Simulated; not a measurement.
**Structures of ZnBr: which is lowest?**

Plane-wave DFT with scalar-relativistic PAW potentials, cutoff 420 eV, Γ-centred meshes chosen by cell and gap, Gaussian smearing with energies taken to zero width. Every cell was relaxed (cell and atoms) in a run of its own, within the symmetry of its start. Functional: PBE.

Relaxed structures (starts from databases or built by putting these elements on another compound's sites):
A. Pnma, 8 atoms in the computed cell, a = 9.316 Å, b = 3.599 Å, c = 6.717 Å; sites (symmetry × multiplicity) Zn .m. × 4, Br .m. × 4; start: built
B. R-3m, 4 atoms in the computed cell, a = 3.665 Å, c = 27.886 Å; sites (symmetry × multiplicity) Zn 3m × 6, Br 3m × 6; start: built

**Question.** Rank them by energy. Could pressure change the order?

**Answer.**
```tsv
structure	group	E − E(lowest) (meV/atom)	V (Å³/atom)	gap on mesh (eV)
B	R-3m	0.0	27.03	0.02
A	Pnma	13.1	28.16	0.00
```

B is lowest, 13 meV/atom under A. The lowest is also the densest of these, so pressure wouldn't bring one of the others in at first order. Other structures may lie lower than all of these, and vibrations aren't counted.

Spin polarisation was left out, and a magnetic state may lie lower.

Run times: of two timed runs behind this (PBE cell relaxation; inputs of 4 to 8 atoms), the shorter took 3 min of wall time and the longer 5.3 min, on one thread of AMD EPYC 7R43 (Zen 3). Launch command: `dft run input.yaml --threads 1 --pin off --max-ram 2560MiB --backend cpu --events-out ev --progress --plain --runs-dir out`. The hosts were shared with other jobs. The program was a development build.
